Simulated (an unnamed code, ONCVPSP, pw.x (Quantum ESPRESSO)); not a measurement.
Equation-of-state test of one ONCV potential (hafnium)

| Item | Value |
| --- | --- |
| Element | hafnium (Hf) |
| Generator | ONCVPSP 4.0.1.1 (patched build) |
| Type | optimised norm-conserving Vanderbilt (ONCV) |
| Functional | PBE |
| Relativity | scalar-relativistic |
| Frozen core | [Kr] 4d10 4f14 5s2 |
| Valence charge | 10 |
| Reference configuration | 5p6 5d2 6s2 |
| Partial waves | 6s: rc 2.50 bohr, ncon 4, nbas 9, qcut 2.5 1/bohr, 2 projectors, debl 3 Ha; 5p: rc 1.70 bohr, ncon 3, nbas 6, qcut 9 1/bohr, 2 projectors, debl 1.6 Ha; 5d: rc 2.10 bohr, ncon 4, nbas 7, qcut 4.6 1/bohr, 2 projectors, debl 2.4 Ha |
| Local potential | polynomial inside 1.35 bohr (lpopt 4, dvloc0 2 Ha) |
| Core correction | Teter function, fcfact 5.5, rcfact 1.45 |

Crystal test: bcc Hf in pw.x 7.5, no spin, 13³ k-points, Fermi–Dirac smearing 0.01 Ry, cutoffs 75/300 Ry. The reference is all-electron LAPW (unnamed code) with the same functional, mesh and smearing; V0 and B0 come from Birch–Murnaghan fits to the pressures at five volumes. Errors are pseudo minus all-electron; Δ is the rms difference of the E(V) curves that follow from these fits, minima aligned, over ±6 % about the mean V0. Mesh and smearing are coarse, so the numbers serve the comparison and aren't converged zero-temperature values; the lattice is a test structure that the element need not adopt.

All-electron: a0 = 3.553 Å (V0 = 22.42 Å³/atom), B0 = 98.4 GPa.

Q: How far does the potential miss the all-electron equation of state?

A: mean pressure error (GPa): -0.40; a0 (Å): 3.548; a0 error (%): -0.13; B0 error (%): -0.2; Δ (meV/atom): 1.9. The generator flags a localised state at positive energy (s at 10 eV). Atomic configuration tests: 3 of 4 tests not solved or not reliable.

| V (Å³/atom) | P all-electron (GPa) | P pseudo (GPa) |
| --- | --- | --- |
| 21.255 | 5.72 | 5.23 |
| 21.815 | 2.83 | 2.40 |
| 22.374 | 0.21 | -0.18 |
| 22.933 | -2.14 | -2.50 |
| 23.493 | -4.26 | -4.60 |

Q: At the middle volume, how do free energy and pressure move when the wave cutoff is lowered (ecutrho kept at four times it)?

A:

```csv
cutoff (Ry),shift of F (meV/atom),shift of P (GPa)
34,+2066.3,-39.75
45,+442.0,-15.26
60,+26.7,-1.50
```

The run at the middle volume (84 k-points, 8 iterations) took about 27 s on one core of a shared host (Neoverse-V2, 96 threads, 742 GiB, load 89).
